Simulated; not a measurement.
In2Ga3As5: balancing the decomposition

Theory: DFT PBE, scalar-relativistic, plane waves, PAW. Settings: cutoff 420 eV, Γ-centred meshes spaced at most about 0.3 Å⁻¹, and about 0.25 Å⁻¹ or finer for metals (2π included), Gaussian smearing. No spin polarisation.

Energies over the elements count from the elements' standard structures at the same level, with no fitted energy shifts.

Temperature and zero-point effects are left out. For metals, differences of a few meV/atom aren't resolved. The reference form of As is held partly by dispersion forces, which this level lacks.

A trial structure of In2Ga3As5 (reached from: In and Ga ordered on zinc blende sites; relaxed: space group I-4m2 (No. 119), a = 4.178 Å, c = 29.785 Å) has a formation energy of -0.290 eV/atom. At its composition the lowest mixture among the elements and 9 reference phases computed alike (others may be missing) consists of these:

```tsv
phase	source	ΔE_f (eV/atom)
GaAs (F-43m)	COD	-0.352
InAs (F-43m)	COD	-0.244
```

Question: Write the balanced decomposition and find its energy per atom, per formula unit and per mole of formula units.

Answer: Balancing In, Ga and As gives In2Ga3As5 → 3 GaAs + 2 InAs. The left side holds 10 atoms, and the products take 6/10 (GaAs) and 4/10 (InAs) of them. The mixture therefore lies at 6/10 × (-0.352) + 4/10 × (-0.244) = -0.309 eV/atom. The reaction energy is -0.309 − (-0.290) = -0.019 eV/atom. Times 10 atoms that is -0.190 eV per In2Ga3As5, and times 96.485 it is -18 kJ per mole of In2Ga3As5. Decomposition is downhill, so the trial structure is unstable against this mixture. A margin this small is within the errors of the functional.
